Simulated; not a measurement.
Here is an unrelaxed guess for VMo2S6.

```
V Mo S
1.0
     2.94260   -5.09674    0.00000
     2.94260    5.09674    0.00000
    -1.96173    0.00000    6.38424
V Mo S
1 2 6
Direct
  0.00000 0.00000 0.00000
  0.66667 0.33333 0.00000
  0.33333 0.66667 0.00000
  0.74391 0.74391 0.23172
  0.41057 0.07724 0.23172
  0.07724 0.41057 0.23172
  0.25609 0.25609 0.76828
  0.92276 0.58943 0.76828
  0.58943 0.92276 0.76828
```

Level of theory: DFT PBE, scalar-relativistic, plane waves, PAW. Cutoff 420 eV; k points 4×4×4 on the computed 9-atom cell (Γ-centred); Gaussian smearing, width 0.10 eV; collinear spin from starting moments -2.0 1.0 1.0 0.0 0.0 0.0 0.0 0.0 0.0 μB.

Formation energies are uncorrected and refer to the elements' standard structures at the same level.

**Question.** How far from equilibrium is it?

**Answer.** The pressure is -6.6 GPa (the mean over three directions, positive in compression), the largest force is 0.52 eV/Å, and the energy is −0.63 eV/atom against the elements. The shortest distance is 2.46 Å.

**Question.** Is it a good guess?

**Answer.** A fair one: relaxing gains about 0.10 eV/atom (the start's value is from the coarse mesh, so the gain is rough) in 27 ionic steps and ends at −0.73 eV/atom on the finer mesh. The symmetry stays C2/m (No. 12). The volume per atom stays near 21.3 Å³. The shortest distance goes from 2.46 Å (Mo–S and V–S) to 2.36 Å (Mo–S). Conventional cell: a = 5.547 Å, b = 9.889 Å, c = 7.158 Å, β = 102.5°. V is surrounded by 6 S at 2.37–2.41 Å and 4 Mo at 3.09 Å; around Mo lie 4 S at 2.36–2.38 Å, 2 S at 2.57 Å, 1 Mo at 2.71 Å and 2 V at 3.09 Å; S on a site of symmetry m is surrounded by 2 Mo at 2.36 Å and 1 V at 2.41 Å; 1 more site not described.

The last run used an 8×8×6 mesh (in the run's order of axes) for its 9-atom cell and Gaussian smearing of 0.10 eV. Weakly bound directions are ill-defined at this level, which has no dispersion term. An odd number of electrons in the primitive cell allows no gap without spin; a larger cell or a magnetic state could open one. No Hubbard U is applied to the 3d shell of V. The reference form of S is held partly by dispersion forces, which this level lacks. Trial moments died out on the coarse mesh, so the last step has no spin; another magnetic start might hold. The relaxation can't lower the symmetry of the start, and the grade says only how near the guess is to its own end. A later test with randomly moved atoms ended 7 meV/atom lower on a coarse mesh, in P-1 at a loose tolerance, which is no clear verdict on its stability.

Wall time of the runs with 9 atoms in the input, where recorded: PBE single point, 39 s; PBE cell relaxation (2 runs), 2.7 to 13 min each. They ran on 4 threads of Intel Xeon at 2.5 GHz (Skylake/Cascade Lake). Launch command: `dft run input.yaml --threads 4 --pin off --max-ram 8192MiB --backend cpu --events-out ev --progress --plain --runs-dir out`. Each time covers all that its run computed. The hosts were shared, and the program was a development build.
